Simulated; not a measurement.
**Relaxing P3Ir**

These are results of an electronic-structure code, DFT PBE, scalar-relativistic, plane waves, PAW, not measurements.

P3Ir was placed on the Na3As structure type (P6_3/mmc, No. 194), with Ir in place of As, P in place of Na, at a guessed volume.

The final relaxation ran on this input, with the default PAW datasets:

```yaml
crystal:
  lattice:
    - [4.2165386, 0.0, 0.0]
    - [-2.1082693, 3.6516295436, 0.0]
    - [0.0, 0.0, 11.2113689123]
  atoms:
    - { symbol: P, position: [0.0, 0.0, 0.25] }
    - { symbol: P, position: [0.0, 0.0, 0.75] }
    - { symbol: P, position: [0.3333333333, 0.6666666667, 0.6531501173] }
    - { symbol: P, position: [0.6666666667, 0.3333333333, 0.1531501173] }
    - { symbol: P, position: [0.3333333333, 0.6666666667, 0.8468498827] }
    - { symbol: P, position: [0.6666666667, 0.3333333333, 0.3468498827] }
    - { symbol: Ir, position: [0.3333333333, 0.6666666667, 0.25] }
    - { symbol: Ir, position: [0.6666666667, 0.3333333333, 0.75] }
basis:
  ecutwfc: 420
kpoints:
  mp_grid: { grid: [12, 12, 4] }
hamiltonian:
  xc: pbe
scf:
  occupations: { method: gaussian, width: 0.02 }
output:
  forces: true
  stress: true
  eigenvalues: true
relax:
  adjacent_minimum: "off"
  f_tol: 0.01
  max_steps: 80
  cell: { stress_tol: 0.05 }
```

Launched as:

```bash
dft run input.yaml --threads 1 --pin off --max-ram 2560MiB --backend cpu --events-out ev --progress --plain --runs-dir out
```

Time: 2.6 min on 1 thread of Arm Neoverse V2, on a shared host, peak memory 0.59 GiB.

The program printed at the end:

```
SCF converged after 6 iterations
Free energy (F): -28403.025683 eV
Harris-Foulkes:  -28403.025683 eV  (|F-HF|=6.91e-11)
Internal energy: -28403.025683 eV  (E = F + TS)
E sigma→0 (E₀):  -28403.025683 eV
Fermi energy:    8.265869 eV
--- Per-component energies (eV) ---
  E_band       = -718.063824
  E_kinetic    = 1666.680567
  E_local      = -6939.874205  (includes V_loc(G=0)·N_el)
  E_nonlocal   = 348.725823
  E_hartree    = 2838.724213
  E_xc         = -902.212322
  E_vxc        = -961.262532  (∫ρ·V_xc dr)
  E_paw        = -21863.211984  (= ΣΔE_a)
  E_vpaw       = -509.782250  (= ΣTr[D̂ρ^β])
  E_aug_tail   = 0.000159  (compensation charges beyond the density's cutoff)
  E_ewald      = -3551.857933
  E_smearing   =  0.000000  (= −TS)
  E_closure    =  0.000000  (closes the sum)
  Σ components = -28403.025683   (vs F -28403.025683, Δ=0.00e0)
--- Forces (eV/Å), atoms counted from 1 ---
  atom   1  P      0.00000000     0.00000000     0.00000000
  atom   2  P      0.00000000     0.00000000     0.00000000
  atom   3  P      0.00000000     0.00000000    -0.00391130
  atom   4  P      0.00000000     0.00000000    -0.00391130
  atom   5  P      0.00000000     0.00000000     0.00391130
  atom   6  P      0.00000000     0.00000000     0.00391130
  atom   7  Ir     0.00000000     0.00000000     0.00000000
  atom   8  Ir     0.00000000     0.00000000     0.00000000
  max |Σ_I F_I| component: 1.02e-16 eV/Å
--- Stress (GPa, compression-positive) ---
        0.011196       0.000000       0.000000
        0.000000       0.011196       0.000000
        0.000000       0.000000       0.041115
  P = ⅓ Tr σ = 0.0212 GPa (0.212 kbar)
--- Relaxed structure (6 steps of the walk, 6 accepted, 1 SCFs on fresh bases) ---
  F+E_penalty+E_count = -28403.02568258 eV   max|allowed force component| = 3.911e-3 eV/Å   (the final SCF, on the basis selected at the relaxed cell)
  cell:  # Å, volume = 176.9307 Å³
    - [4.203062, 0.000000, 0.0]
    - [-2.101531, 3.639959, 0.0]
    - [0.0, 0.0, 11.564873]
  atoms:
    - { symbol: P, position: [0.000000, 0.000000, 0.25] }
    - { symbol: P, position: [0.000000, 0.000000, 0.750000] }
    - { symbol: P, position: [0.333333, 0.666667, 0.655378] }
    - { symbol: P, position: [0.666667, 0.333333, 0.155378] }
    - { symbol: P, position: [0.333333, 0.666667, 0.844622] }
    - { symbol: P, position: [0.666667, 0.333333, 0.344622] }
    - { symbol: Ir, position: [0.333333, 0.666667, 0.25] }
    - { symbol: Ir, position: [0.666667, 0.333333, 0.750000] }
```

Total energies depend on the potentials used, so only differences within one code and one set of settings carry meaning.

The result has space group P6_3/mmc (No. 194). P on Wyckoff site b (2 atoms of the primitive cell) has 3 Ir at 2.43 Å and 6 P at 2.66 Å; P on Wyckoff site f (4 atoms of the primitive cell) has 1 P at 2.19 Å, 3 Ir at 2.66 Å and 3 P at 2.66 Å; around Ir lie 3 P at 2.43 Å and 6 P at 2.66 Å.

Against the elements it lies at 0.205 eV/atom. Energies over the elements count from the elements' standard structures at the same level, with no empirical corrections.

Weakly bound directions are ill-defined at this level, which has no dispersion term. Spin–orbit coupling is left out.

Symmetry constrained the relaxation, so the result can be a saddle point.